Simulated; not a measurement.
# Trial structures of AlHCl4: starts and ends

Method: DFT PBE, scalar-relativistic, plane waves, PAW. Settings: cutoff 420 eV, Γ-centred meshes spaced at most about 0.3 Å⁻¹, and about 0.25 Å⁻¹ or finer for metals (2π included), Gaussian smearing. No spin polarisation in the final relaxations.

Each guess was relaxed in cell and atoms at zero pressure, within the symmetry of its start. These are static total energies at zero pressure. Coordination counts Cl or H atoms around Al (for each partner element, those within 1.25 times its shortest distance or 1.15 times the sum of covalent radii, where it is the nearest in units of that sum or under 1.3; the shortest distance is added where it is long for a bond).

```tsv
guess	made from	start group	V start (Å³/atom)	end group	V end (Å³/atom)	coordination at the end	gap on mesh (eV)	E over the lowest end (meV/atom)
1	HoAlNi4 type	P-6m2	24.1	P-6m2	29.6	Al 3	0	1106
2	CaSnF4 type	P4/mmm	21.7	P4/mmm	19.1	Al 8	0	453
3	ZrInNi4 type	F-43m	22.5	?	?	?	?	?
4	PrAlCu4 type	P-6m2	23.8	P-6m2	22.2	Al 15 from 3.8 Å	0	1183
5	DyHoC4 type	P4/mmm	18.7	P4/mmm	31.7	Al 2	1.25	0
```

Guess 3 as it starts:

```cif
data_structure
_symmetry_space_group_name_H-M 'P 1'
_symmetry_Int_Tables_number 1
_cell_length_a 5.7607
_cell_length_b 5.7607
_cell_length_c 5.7607
_cell_angle_alpha 60.000
_cell_angle_beta 60.000
_cell_angle_gamma 60.000
_cell_volume 135.18
loop_
_atom_site_label
_atom_site_type_symbol
_atom_site_fract_x
_atom_site_fract_y
_atom_site_fract_z
_atom_site_occupancy
Al1 Al 0.00000 0.00000 0.00000 1
H1 H 0.75000 0.75000 0.75000 1
Cl1 Cl 0.37517 0.87449 0.37517 1
Cl2 Cl 0.37517 0.37517 0.87449 1
Cl3 Cl 0.37517 0.37517 0.37517 1
Cl4 Cl 0.87449 0.37517 0.37517 1
```

Question: Predict the end of this guess and its energy over the lowest end.

Answer: It ends in space group F-43m (No. 216), with a = 8.312 Å, 23.9 Å³/atom and no gap. It lies 1.42 eV/atom over the lowest end, above guess 4 and so the highest of the set. Counting Cl or H atoms around Al, this end has Al 12 from 3.4 Å and the lowest (guess 5) has Al 2.

```
CELL_PARAMETERS angstrom
0.00000 4.15623 4.15623
4.15623 0.00000 4.15623
4.15623 4.15623 0.00000
ATOMIC_POSITIONS crystal
Al 0.00000 0.00000 0.00000
H 0.25000 0.25000 0.25000
Cl 0.12775 0.62408 0.62408
Cl 0.62408 0.62408 0.62408
Cl 0.62408 0.12775 0.62408
Cl 0.62408 0.62408 0.12775
```

The zero of energy is the elements' standard structures at the same level (Cl₂, H₂ as molecules); no fitted shifts are applied.

Question: Is the lowest end bound against the elements?

Answer: Yes: its formation energy is −0.577 eV/atom. A negative formation energy is needed for stability but isn't enough: competing phases decide.

Weakly bound directions are ill-defined at this level, which has no dispersion term (P4/mmm at 31.7 Å³/atom, P-6m2 at 29.6 Å³/atom, P-6m2 at 22.2 Å³/atom), and this can change margins and order among such cells. Kohn–Sham gaps at this level usually fall short of measured ones. A magnetic state wasn't ruled out in cells without spin, among them P-6m2 at 29.6 Å³/atom, P-6m2 at 22.2 Å³/atom, F-43m. With hydrogen, zero-point motion can shift formation energies by some tens of meV/atom. Cells relaxed within their symmetry can be saddle points. A lower structure may well exist outside this small set. Some candidate types were left out of the draw beforehand, so a known form may be missing.

Cost: 5 of the runs behind this (PBE cell relaxation; inputs of 6 atoms) took 31 s to 2.3 min of wall time each (median 47 s), on one thread of Intel Xeon at 2.7 GHz. Launch command: `dft run input.yaml --threads 1 --pin off --max-ram 2560MiB --backend cpu --events-out ev --progress --plain --runs-dir out`. The hosts were shared, so the times are rough. The program was a development build.
